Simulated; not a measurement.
Computed with DFT PBE, scalar-relativistic, plane waves, PAW. All cells share a 420 eV cutoff and Γ-centred k meshes spaced at most about 0.3 Å⁻¹ (about 0.25 or finer for metals, 2π included). No spin polarisation in the final relaxations.

These are static total energies at zero pressure. All come from trial cells, and lower structures may exist.

Problem. Order these relaxed structures of BaH2 by energy, lowest first, with the energy over the lowest of them.
1. Space group Cm (No. 8), monoclinic, a = 8.394 Å, b = 3.815 Å, c = 4.073 Å, β = 90.8°. Ba is surrounded by 3 H at 2.53 Å and 4 H at 2.83 Å; H on its first site has 4 Ba at 2.83 Å and 2 H at 2.95–2.98 Å; around H on its second site lie 3 Ba at 2.53 Å and 2 H at 2.95–2.98 Å.
2. Space group P6/mmm (No. 191), hexagonal, a = 4.000 Å, c = 3.310 Å. Around Ba lie 12 H at 2.84 Å and 2 Ba at 3.31 Å; H has 3 H at 2.31 Å and 6 Ba at 2.84 Å.
3. Space group P-6m2 (No. 187), hexagonal, a = 4.199 Å, c = 3.967 Å. Around Ba lie 3 H at 2.42 Å and 6 H at 3.13 Å; around H on its first site lie 6 Ba at 3.13 Å and 6 H at 3.13 Å; H on its second site has 3 Ba at 2.42 Å and 6 H at 3.13 Å.

Solution. 1 (0 meV/atom), 3 (11 meV/atom), 2 (97 meV/atom). Forms: 1 Cm; 3 P-6m2; 2 AlB2 type, P6/mmm. Counting H atoms around Ba (those within 1.25 times the shortest such distance or 1.15 times the sum of covalent radii; a plus sign parts nearer from farther groups): cell 1 has Ba 3+4; cell 3 has Ba 3; cell 2 has Ba 12.

For metals, differences of a few meV/atom aren't resolved. With hydrogen, zero-point motion can shift such differences by 10 meV/atom or more. Cells relaxed within their symmetry can be saddle points. The Cm cell of BaH2 came from shaking the P-6m2 one. The part of the Crystallography Open Database at hand lists BaH2 in space group No. 62, which no cell shown has. Some candidate types were left out of the draw beforehand, so a known form may be missing.

Time and hardware: 3 of the runs behind this (PBE cell relaxation; inputs of 3 atoms) needed 9.6 to 63 s of wall time each, on one thread of Arm Neoverse V2. Launch command: `dft run input.yaml --threads 1 --pin off --max-ram 2048MiB --backend cpu --events-out ev --progress --plain --runs-dir out`. The hosts were shared, so the times are rough. The program was a development build.
